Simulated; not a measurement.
## Structures of InO$_{3}$: which is lowest?

Plane-wave DFT with scalar-relativistic PAW potentials, cutoff 420 eV, Γ-centred meshes chosen by cell and gap, Gaussian smearing with energies taken to zero width. Every cell was relaxed (cell and atoms) in a run of its own, within the symmetry of its start. Functional: PBE.

Relaxed structures (starts from databases or built by putting these elements on another compound's sites):
A. Pm-3m, 4 atoms in the computed cell, a = 3.480 Å; sites (symmetry × multiplicity) In m-3m × 1, O 4/mm.m × 3; start: built
B. P6_3/m, 8 atoms in the computed cell, a = 6.179 Å, c = 3.358 Å; sites (symmetry × multiplicity) In -6.. × 2, O m.. × 6; start: built
C. Fm-3m, 4 atoms in the computed cell, a = 5.501 Å; sites (symmetry × multiplicity) In m-3m × 4, O -43m × 8 + m-3m × 4; start: built

Problem. Rank them by energy. Could pressure change the order?

Solution.
```tsv
structure	group	E − E(lowest) (meV/atom)	V (Å³/atom)	gap on mesh (eV)
B	P6_3/m	0.0	13.88	0.30
C	Fm-3m	153	10.40	0.00
A	Pm-3m	296	10.54	0.00
```

B is lowest, 153 meV/atom under C. C is denser by 3.48 Å³/atom, so pressure favours it: ΔE/ΔV, with ΔE in eV and 1 eV/Å³ = 160.2 GPa, gives about 7 GPa for equal enthalpy if both cells were rigid, a rough figure since the two compress differently. Other structures may lie lower than all of these, and vibrations aren't counted.

Magnetic cells started from one order each; another order can shift an energy by tens of meV per atom.

Cost: 3 timed runs behind this (PBE cell relaxation; inputs of 4 to 8 atoms) took 36 s to 1.7 min of wall time each, on one thread of Intel Xeon Platinum 8259CL (Skylake/Cascade Lake). Launch command: `dft run input.yaml --threads 1 --pin off --max-ram 2560MiB --backend cpu --events-out ev --progress --plain --runs-dir out`. The hosts were shared, and the program was a development build.
